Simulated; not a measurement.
AcTlO2 in the NaFeO2-type structure

Computed with an electronic-structure code (plane waves, PAW, 600 eV cutoff): PBE, scalar-relativistic, no spin polarisation, Γ-centred 8×8×8 mesh, 0.05 eV Gaussian smearing. The datasets are the program's generated set soft_2.

```yaml
crystal:
  lattice:
    - [1.94926, 1.12541, 6.45459]
    - [-1.94926, 1.12541, 6.45459]
    - [0.00000, -2.25081, 6.45459]
  atoms:
    - { symbol: Tl, position: [0.50000, 0.50000, 0.50000] }
    - { symbol: Ac, position: [0.00000, 0.00000, 0.00000] }
    - { symbol: O, position: [0.27203, 0.27203, 0.27203] }
    - { symbol: O, position: [0.72797, 0.72797, 0.72797] }
```

The start was a prototype's sites filled with these elements, not a measured cell.

Cell and atoms are those of this level's equilibrium.

The cell has space group R-3m (read at 0.01 Å). In it the stress is 0.04, 0.04, 0.04, 0.00, 0.00, 0.00 GPa and the largest force component 0.007 eV/Å. Each change below starts from this cell, without further relaxation. Stress is in GPa, positive in compression, in the order xx, yy, zz, yz, xz, xy; energies are counted from the cell above.

Question: One atom was moved along a Cartesian axis, and these forces appeared. Which atom, and about how far?
```
atom  Fx (eV/Å)      Fy      Fz
 Tl1      0.000  -0.001   0.000
 Ac2      0.000   0.040   0.002
  O3      0.000  -0.064  -0.009
  O4      0.000   0.025   0.008
```

Answer: Atom 3 (O) is moved by 0.02 Å along y; the energy changes by 0.6 meV per cell.

Question: What happens when atom 4 (O) is moved by 0.05 Å along z?

Answer: The energy changes by 5.3 meV per cell, and the force on it along the shift is -0.220 eV/Å (−F/u = 4.40 eV/Å²). Stress: -0.43, -0.43, -0.43, 0.00, 0.00, 0.00.
| atom | Fx (eV/Å) | Fy | Fz |
| --- | --- | --- | --- |
| Tl1 | 0.000 | 0.000 | -0.050 |
| Ac2 | 0.000 | 0.000 | 0.094 |
| O3 | 0.000 | 0.000 | 0.177 |
| O4 | 0.000 | 0.000 | -0.220 |

Question: What stress follows from an engineering strain of -1 % in xz, atoms carried along?

Answer: 0.05, 0.05, 0.05, 0.00, 0.31, 0.05 GPa; the energy changes by 0.8 meV per cell. The gap on the mesh goes from 2.02 eV to 1.99 eV.
```tsv
atom	Fx (eV/Å)	Fy	Fz
Tl1	0.000	0.000	0.000
Ac2	0.000	0.000	0.000
O3	-0.044	0.000	-0.008
O4	0.044	0.000	0.008
```
The change of the stress over the strain gives a clamped-atom stiffness of about 31 GPa for this component.

Question: What stress follows from an engineering strain of 3 % in yy, atoms carried along?

Answer: -1.73, -4.20, -1.21, -0.02, 0.00, 0.00 GPa; the energy changes by 34.0 meV per cell. The gap on the mesh goes from 2.02 eV to 1.93 eV.
```tsv
atom	Fx (eV/Å)	Fy	Fz
Tl1	0.000	0.000	0.000
Ac2	0.000	0.000	0.000
O3	0.000	-0.030	0.134
O4	0.000	0.030	-0.134
```
The change of the stress over the strain gives a clamped-atom stiffness of about 141 GPa for this component, a secant value that lies under the elastic constant in tension and over it in compression, by several per cent for each per cent of strain.
In a harmonic crystal the energy would rise by V(½Cε² − σ₀ε), with σ₀ the stress of the unstrained cell, = 33.1 meV, which matches.

Question: All atoms and the cell are disturbed at random:
```xyz
4
Lattice="1.9451 1.0122 6.4260 -1.9720 1.0095 6.4346 -0.0158 -2.3848 6.4936" Properties=species:S:1:pos:R:3 pbc="T T T"
Tl   -0.1029   -0.0221    9.9426
Ac   -0.0024    0.0333   -0.0982
O    -0.0536   -0.1125    5.2137
O     0.0949   -0.4434   13.9730
```
Give the energy change, the stress and the forces.

Answer: 309.7 meV per cell; stress 2.02, 1.49, 2.58, 2.87, -1.82, -0.86 GPa. The gap on the mesh goes from 2.02 eV to 1.86 eV.
```
atom  Fx (eV/Å)      Fy      Fz
 Tl1      0.003  -0.136  -0.926
 Ac2      0.344  -0.257   1.366
  O3      0.281  -0.228  -0.468
  O4     -0.628   0.621   0.028
```

Question: All atoms and the cell are disturbed at random:
```xyz
4
Lattice="1.8608 1.1659 6.3217 -2.0543 1.1721 6.3791 -0.0913 -2.2423 6.3337" Properties=species:S:1:pos:R:3 pbc="T T T"
Tl   -0.1615    0.0266    9.5703
Ac    0.0510    0.0085   -0.0222
O    -0.1137   -0.0185    5.1297
O    -0.2029    0.1269   13.8740
```
Give the energy change, the stress and the forces.

Answer: 49.1 meV per cell; stress -1.07, -1.09, 0.45, -1.04, 0.60, 0.06 GPa. The gap on the mesh goes from 2.02 eV to 1.92 eV.
```tsv
atom	Fx (eV/Å)	Fy	Fz
Tl1	0.001	0.001	-0.211
Ac2	-0.196	-0.039	0.343
O3	0.082	0.260	0.162
O4	0.113	-0.223	-0.294
```

Semilocal functionals underestimate band gaps, commonly by a third or more. Scalar-relativistic only: spin–orbit splittings of the heavy atoms' levels are missing.

Time and hardware: 7 timed runs behind this (PBE single point; inputs of 4 atoms) took 12 to 47 s of wall time each (median 38 s), on 2 threads of Arm Neoverse V2. Launch command: `dft run input.yaml --threads 2 --pin off --max-ram 3072MiB --backend cpu --events-out ev --progress --plain --runs-dir out`. The hosts were shared with other jobs. The program was a development build.
